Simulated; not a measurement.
**Pressure against volume: TePt**

```xyz
2
Lattice="0.0000 3.0156 3.0156 3.0156 0.0000 3.0156 3.0156 3.0156 0.0000" Properties=species:S:1:pos:R:3 pbc="T T T"
Pt    0.0000    0.0000    0.0000
Te    1.5078    1.5078    1.5078
```

The cell was built from the zincblende type and relaxed in the same program, and has space group F-43m; it needn't be a known or the stable phase.

No spin–orbit coupling, which matters for the heavy atoms here.

Levels of theory: DFT, PBE, all-electron LAPW, scalar-relativistic; DFT, PBE, PAW with the program's default frozen-core files, scalar-relativistic.

For LAPW: a Γ-centred 9×9×9 k mesh, Fermi–Dirac smearing of 0.05 eV, basis error target 0.5 meV/atom, no spin polarisation. PAW takes a cutoff of 420 eV at this cell. The runs share mesh, smearing and spin set-up. Plane-wave (PAW) pressures include the program's estimate of the Pulay term.

The cell above is scaled evenly, with fractional coordinates and shape held.

(1) Estimate the equilibrium volume and bulk modulus that LAPW (all electrons) gives for this fixed shape.

## Answers

(1) V0 = 27.43 Å³/atom, B0 = 84 GPa, B0′ = 5.5, from a third-order Birch–Murnaghan fit to these pressures:
```tsv
V/V(cell)	V (Å³/atom)	P, LAPW (GPa)	P, PAW (GPa)	free energy over the lowest listed, PAW (meV/atom)
0.9405	25.792	6.13	6.12	29.2
0.9800	26.876	1.81	1.80	3.0
1.0000	27.424	0.01	0.00	0.0
1.0200	27.973	-1.57	-1.59	2.8
1.0600	29.070	-4.19	-4.20	22.9
```

Cost: 10 timed runs behind this (inputs of 2 atoms) needed 4.7 to 55 s of wall time each (median 25 s), on one thread (processor not recorded). The program was a development build.
